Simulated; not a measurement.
MgTe (rocksalt), relaxed with r2SCAN: 7 runs in a PAW code, each a construction of maximally localised Wannier functions. It is cubic, Fm-3m (No. 225); conventional cell a = 5.951 Å, 26.34 Å³ an atom. Mg has 6 Te at 2.98 Å; Te has 6 Mg at 2.98 Å. Note: simulated data, non-magnetic, for a generated structure that need not be the stable one.

```xyz
2
Lattice="0.0000 2.9754 2.9754 2.9754 0.0000 2.9754 2.9754 2.9754 0.0000" Properties=species:S:1:pos:R:3 pbc="T T T"
Mg    0.0000    0.0000    0.0000
Te    2.9754    2.9754    2.9754
```

Windows count from the top of the filled bands; a dash means that no such window was set (without an outer window there is no disentanglement). Rows marked drawn have settings drawn at random (some not listed).

```json
{"functional": "PBE", "SCF mesh": "6×6×6", "trial orbitals": "Te s, Te p", "functions": "4", "mesh": "6×6×6", "window (eV)": "–", "frozen (eV)": "–", "settings": "chosen", "Ω total (Å²)": "9.41", "Ω invariant (Å²)": "7.74", "largest spread (Å²)": "2.35", "least projectability": "0.86", "interpolation miss of the model's filled bands (eV, to the nearest computed level)": "0.097"}
{"functional": "PBE", "SCF mesh": "6×6×6", "trial orbitals": "Te s, Te p", "functions": "4", "mesh": "4×4×4", "window (eV)": "–", "frozen (eV)": "–", "settings": "chosen", "Ω total (Å²)": "8.31", "Ω invariant (Å²)": "6.72", "largest spread (Å²)": "2.08", "least projectability": "0.86", "interpolation miss of the model's filled bands (eV, to the nearest computed level)": "0.252"}
{"functional": "PBE", "SCF mesh": "6×6×6", "trial orbitals": "Te p", "functions": "3", "mesh": "6×6×6", "window (eV)": "–", "frozen (eV)": "–", "settings": "chosen", "Ω total (Å²)": "9.43", "Ω invariant (Å²)": "9.26", "largest spread (Å²)": "3.14", "least projectability": "0.80", "interpolation miss of the model's filled bands (eV, to the nearest computed level)": "0.095"}
{"functional": "r2SCAN", "SCF mesh": "6×6×6", "trial orbitals": "Te s, Te p", "functions": "4", "mesh": "6×6×6", "window (eV)": "–", "frozen (eV)": "–", "settings": "chosen", "Ω total (Å²)": "8.95", "Ω invariant (Å²)": "7.31", "largest spread (Å²)": "2.24", "least projectability": "0.89", "interpolation miss of the model's filled bands (eV, to the nearest computed level)": "0.063"}
{"functional": "r2SCAN", "SCF mesh": "6×6×6", "trial orbitals": "Te p", "functions": "3", "mesh": "6×6×6", "window (eV)": "–", "frozen (eV)": "–", "settings": "chosen", "Ω total (Å²)": "8.99", "Ω invariant (Å²)": "8.87", "largest spread (Å²)": "3.00", "least projectability": "0.82", "interpolation miss of the model's filled bands (eV, to the nearest computed level)": "0.061"}
{"functional": "HSE06", "SCF mesh": "6×6×6", "trial orbitals": "Te s, Te p", "functions": "4", "mesh": "6×6×6", "window (eV)": "–", "frozen (eV)": "–", "settings": "chosen", "Ω total (Å²)": "9.06", "Ω invariant (Å²)": "7.41", "largest spread (Å²)": "2.27", "least projectability": "0.89", "interpolation miss of the model's filled bands (eV, to the nearest computed level)": "–"}
{"functional": "PBE", "SCF mesh": "6×6×6", "trial orbitals": "Te p", "functions": "3", "mesh": "3×3×3", "window (eV)": "–", "frozen (eV)": "–", "settings": "drawn", "Ω total (Å²)": "7.19", "Ω invariant (Å²)": "7.06", "largest spread (Å²)": "2.40", "least projectability": "0.86", "interpolation miss of the model's filled bands (eV, to the nearest computed level)": "0.531"}
```

For Te s, Te p with PBE the spread goes 8.31 Å² (4×4×4), 9.41 Å² (6×6×6).

No spin-orbit coupling is included; it can move band edges with weight on the heavy atoms by tenths of an eV.

Cost: 7 timed runs behind this (inputs of 2 atoms) took 1.1 to 84 s of wall time each (median 1.6 s), on 4 threads of AMD EPYC 7R43 (Zen 3). Launch command: `dft run input.yaml --threads 4 --pin off --max-ram 3686MiB --backend cpu --events-out ev --progress --plain --runs-dir out`. The hosts were shared, so the times are rough. The program was a development build.
